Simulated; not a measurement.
Method: DFT PBE, scalar-relativistic, plane waves, PAW. All cells share a 420 eV cutoff and Γ-centred k meshes spaced at most about 0.3 Å⁻¹ (2π included). No spin polarisation.

All energies are static (0 K, no zero-point motion).

Compare these two cells of Al2BSb3, each relaxed at this level.

1. Space group Cmc2_1 (No. 36), orthorhombic, a = 12.535 Å, b = 7.219 Å, c = 6.810 Å. Al is surrounded by 4 Sb at 2.69–2.70 Å; B is surrounded by 4 Sb at 2.30–2.35 Å; around Sb on a site of symmetry 1 lie 1 B at 2.30 Å and 3 Al at 2.69 Å; around Sb on a site of symmetry m lie 2 B at 2.31–2.35 Å and 2 Al at 2.70 Å.

2. Space group I-4m2 (No. 119), tetragonal, a = 4.145 Å, c = 18.160 Å. Al has 4 Sb at 2.64–2.65 Å; B has 4 Sb at 2.42 Å; around Sb on a site of symmetry 2mm lie 2 B at 2.42 Å and 2 Al at 2.65 Å; Sb on a site of symmetry -4m2 is surrounded by 4 Al at 2.64 Å.

Question: Which would you expect to be lower, and how large is the difference?

Answer: Cell 1 is lower, by 74 meV/atom. Cell 1 has Al and B ordered on wurtzite sites, space group Cmc2_1 (No. 36), 25.7 Å³/atom and a gap of 0.70 eV on its mesh; cell 2 has Al and B ordered on zinc blende sites, space group I-4m2 (No. 119), 26.0 Å³/atom and a gap of 0.11 eV. Even the lower one lies +0.08 eV/atom against the reference forms of the elements (uncorrected), so neither is stable at this level. Both come from invented guesses.

These runs have no spin–orbit coupling, which can matter for Sb. Kohn–Sham gaps at this level usually fall short of measured ones. The missing spin–orbit coupling can work the other way here. Cells relaxed within their symmetry can be saddle points.
